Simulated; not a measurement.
## fluorite-structured EuF₂

The computed numbers are results of PBE, scalar-relativistic (collinear spin) in a plane-wave PAW code at 420 eV, Γ-centred 10×10×10 mesh, 0.05 eV Gaussian smearing. The datasets are the program's generated set soft_2.

```
CELL_PARAMETERS angstrom
0.00000 2.93889 2.93889
2.93889 0.00000 2.93889
2.93889 2.93889 0.00000
ATOMIC_POSITIONS crystal
Eu 0.00000 0.00000 0.00000
F 0.25000 0.25000 0.25000
F 0.75000 0.75000 0.75000
```

The start was a prototype's sites filled with these elements; the Crystallography Open Database holds the compound in this structure.

Magnetic state: ferromagnetic, site spin moments Eu 6.75 μB.

The run above is the reference. The same cell was run again with other input settings; several of them aren't fit for production, so the rows show the settings' effect and aren't properties of the material.

| keys changed | outcome | ΔE (meV/atom) | P (GPa) | gap on the mesh (eV) | cell moment (μB) | largest force component (eV/Å) | SCF iterations | rough core-seconds | new warnings |
| --- | --- | --- | --- | --- | --- | --- | --- | --- | --- |
| none (reference) | converged | 0.0 | 0.0 | metal | 7.00 | 0.000 | – | – | – |
| kpoints.mp_grid.grid: [10, 10, 10] → [8, 8, 8]; hamiltonian.hubbard: {"sites": [{"species": "Eu", "l": "f", "u_eff": 5.0}], "double_counting": "fll"} | converged | – | 0.9 | 2.06 | 7.00 | 0.000 | 12 | 12 | – |
| kpoints.mp_grid.grid: [10, 10, 10] → [5, 5, 5] | converged | -0.7 | 0.0 | metal | 7.00 | 0.000 | 11 | 3 | – |
| scf.initial_density.chi_scale: 0.1 | converged | 0.0 | 0.0 | metal | 7.00 | 0.000 | 13 | 9 | – |
| kpoints.mp_grid.grid: [10, 10, 10] → [8, 8, 8]; basis.ecutrho_ratio: 4 → 9 | converged | 0.0 | 0.0 | metal | 7.00 | 0.000 | 13 | 7 | – |

These changes also left energy (to 0.1 meV/atom), pressure, gap, moment and forces as in the reference: scf.occupations.width: 0.05 → null; scf.occupations.method: "gaussian" → "tetrahedron"; accuracy: "low" | scf.algorithm: "density_mixing".

ΔE is the energy with the smearing extrapolated to zero. It is left out where the change alters the Hamiltonian or the spin treatment. The varied runs start from atomic densities (corrected by the program's trained start where that serves), with the default search for lower states unless a row changes it, while the reference went on from a saved state, so a magnet may end in another state whatever the setting.

Task: What happens with these changes: scf.occupations.method: "gaussian" → "methfessel_paxton"?

Result: outcome converged, ΔE (meV/atom) 0.2, P (GPa) 0.0, gap on the mesh (eV) metal, cell moment (μB) 7.00, largest force component (eV/Å) 0.000, SCF iterations 16, rough core-seconds 10.

Task: What happens with these changes: scf.mixing.algorithm: "anderson"; scf.mixing.beta: 0.1; hamiltonian.hubbard: {"sites": [{"species": "Eu", "l": "f", "u_eff": 6.0}], "double_counting": "fll"}?

Result: outcome converged, P (GPa) 1.0, gap on the mesh (eV) 2.54, cell moment (μB) 7.00, largest force component (eV/Å) 0.000, SCF iterations 17, rough core-seconds 21.

1 further run (cut off, refused for memory, with changed atoms or starts, or in doubt) is left out.

Of the reference: Without a U or exact exchange the f states pile up at the Fermi level, so the metal found here may be the functional's error. These numbers lack spin–orbit coupling. The run wasn't fully tested for a lower electronic state. Site moments are of spin, integrated over atomic spheres. The relaxed cell is 4 % larger in volume than the cell of this structure in the Crystallography Open Database (16.23 Å³/atom, 1963).

Hardware for the timed runs behind this: 2 threads of AMD EPYC 7R43 (Zen 3). The hosts were shared, and the program was a development build.
